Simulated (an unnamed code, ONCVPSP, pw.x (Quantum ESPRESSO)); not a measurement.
# pw.x on sc Au: one setting changed

Potential: optimised norm-conserving Vanderbilt (ONCV), ONCVPSP 4.0.1.1 (patched build), PBE; core [Kr] 4d10 4f14, reference 5s2 5p6 5d9 6s2; waves: 5s+6s: rc 1.70 bohr, ncon 4, nbas 8, qcut 5.6 1/bohr, 2 projectors; 5p: rc 1.55 bohr, ncon 5, nbas 8, qcut 10.5 1/bohr, 2 projectors, debl 0.55 Ha; 5d: rc 2.15 bohr, ncon 4, nbas 9, qcut 8.8 1/bohr, 3 projectors, debl 0.5 Ha; local part: polynomial inside 1.10 bohr (lpopt 2, dvloc0 6 Ha); core correction: Teter function, fcfact 5.25, rcfact 1.6. In the p channel the program set the typed energies aside and used -2.298, 0.250 Ha.

The reference run (k-mesh 12³, cutoffs 110/440 Ry, Fermi–Dirac 0.01 Ry, mixing_beta 0.4, conv_thr 1e-9, no spin) gives -0.90 GPa at 20.793 Å³/atom, where all-electron LAPW gives -0.30 GPa. This run, with its own iteration cap, changes smearing to gauss.

```
&control
  calculation='scf', prefix='x', pseudo_dir='./', outdir='./tmp', tstress=.true., disk_io='none'
/
&system
  ibrav=0, nat=1, ntyp=1, ecutwfc=110, ecutrho=440, nbnd=18,
  occupations='smearing', smearing='gauss', degauss=0.01
/
&electrons
  conv_thr=1e-09, mixing_beta=0.4, electron_maxstep=60
/
ATOMIC_SPECIES
Au 1.0 Au.UPF
CELL_PARAMETERS angstrom
  2.74982919 0.00000000 0.00000000
  0.00000000 2.74982919 0.00000000
  0.00000000 0.00000000 2.74982919
ATOMIC_POSITIONS crystal
Au 0.0000 0.0000 0.0000
K_POINTS automatic
12 12 12 0 0 0
```

```bash
pw.x < Au.scf.in > Au.scf.out
```

Task: How does the run end?

Result: It converges in 10 iterations; the free energy moves by +8.6 meV/atom and the pressure by +0.04 GPa. Gaussian smearing of the same width is narrower in effect than Fermi–Dirac, so its quadratic term in F is smaller.

```
Message from routine setup:
     using ibrav=0 with symmetry is DISCOURAGED, use correct ibrav instead
     lattice parameter (alat)  =       5.1964  a.u.
     unit-cell volume          =     140.3181 (a.u.)^3
     number of electrons       =        19.00
     number of Kohn-Sham states=           18
     kinetic-energy cutoff     =     110.0000  Ry
     charge density cutoff     =     440.0000  Ry
     scf convergence threshold =      1.0E-09
     Exchange-correlation= PBE
     number of k points=    84  Gaussian smearing, width (Ry)=  0.0100
     iteration #  1     ecut=   110.00 Ry     beta= 0.40
     total energy              =    -309.52182960 Ry
     estimated scf accuracy    <       0.00744190 Ry
     iteration #  2     ecut=   110.00 Ry     beta= 0.40
     total energy              =    -309.52301469 Ry
     estimated scf accuracy    <       0.00056158 Ry
     iteration #  3     ecut=   110.00 Ry     beta= 0.40
     total energy              =    -309.52299581 Ry
     estimated scf accuracy    <       0.00017663 Ry
     [... 4 iterations left out ...]
     iteration #  8     ecut=   110.00 Ry     beta= 0.40
     total energy              =    -309.52301072 Ry
     estimated scf accuracy    <          3.9E-09 Ry
     iteration #  9     ecut=   110.00 Ry     beta= 0.40
     total energy              =    -309.52301072 Ry
     estimated scf accuracy    <          1.1E-09 Ry
     iteration # 10     ecut=   110.00 Ry     beta= 0.40
     the Fermi energy is    15.4451 ev
!    total energy              =    -309.52301072 Ry
     estimated scf accuracy    <          4.1E-12 Ry
     smearing contrib. (-TS)   =      -0.00024593 Ry
     The total energy is F=E-TS. E is the sum of the following terms:
     one-electron contribution =    -108.14523324 Ry
     hartree contribution      =      63.32684282 Ry
     xc contribution           =     -67.59490476 Ry
     ewald contribution        =    -197.10946962 Ry
     convergence has been achieved in  10 iterations
          total   stress  (Ry/bohr**3)                   (kbar)     P=       -8.59
     Message from routine punch:
     Nothing written, as per user request (disk_io='none')
```

The run took about 43 s on one core of a shared host (Neoverse-V2, 96 threads, 742 GiB, load 59).

Quantum ESPRESSO was version 7.5.
